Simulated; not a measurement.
Is this SiO2 structure stable?

It was reached by relaxing an invented guess, and it needn't be the stable form of this composition.

Level of theory: DFT PBE+D3(BJ), scalar-relativistic, plane waves, PAW. Settings of the last relaxation (6-atom cell): 420 eV, 12×12×1 k points, Gaussian smearing of 0.02 eV, no spin polarisation.

This is a two-dimensional sheet: the third axis spans vacuum and isn't periodic.

```cif
data_structure
_symmetry_space_group_name_H-M 'P 1'
_symmetry_Int_Tables_number 1
_cell_length_a 2.6876
_cell_length_b 2.6876
_cell_length_c 37.2232
_cell_angle_alpha 90.000
_cell_angle_beta 90.000
_cell_angle_gamma 120.000
_cell_volume 232.85
loop_
_atom_site_label
_atom_site_type_symbol
_atom_site_fract_x
_atom_site_fract_y
_atom_site_fract_z
_atom_site_occupancy
Si1 Si 0.50002 0.49998 0.21989 1
Si2 Si 0.49998 0.50002 0.34428 1
O1 O 0.16669 0.83331 0.24449 1
O2 O 0.83335 0.16665 0.19524 1
O3 O 0.16665 0.83335 0.36893 1
O4 O 0.83331 0.16669 0.31967 1
```

The zero of energy is the elements' standard structures at the same level (O₂ as a molecule); no fitted shifts are applied.

Question: These tests were run: energy against the elements; phonons at Γ. What do they show?

Answer:

| test | result |
| --- | --- |
| energy against the elements | −2.511 eV/atom |
| phonons at Γ | lowest optical mode 21 cm⁻¹ |

It fails none of these tests. Other phases of the system weren't compared here, so this isn't yet thermodynamic stability. Phonons away from Γ weren't computed.

The run for the phonons used a 12×12×1 k mesh.

Wall-clock times, where recorded: PBE+D3(BJ) single point (6 atoms), 4.1 s; PBE+D3(BJ) cell relaxation (2 runs, 6 atoms), 34 to 40 s each; PBE+D3(BJ) phonon run, 3.1 min. They ran on one thread of AMD EPYC 9R45 (Zen 5). Launch command: `dft run input.yaml --threads 1 --pin off --max-ram 2560MiB --backend cpu --events-out ev --progress --plain --runs-dir out`. Each time covers all that its run computed. The hosts were shared, and the program was a development build.
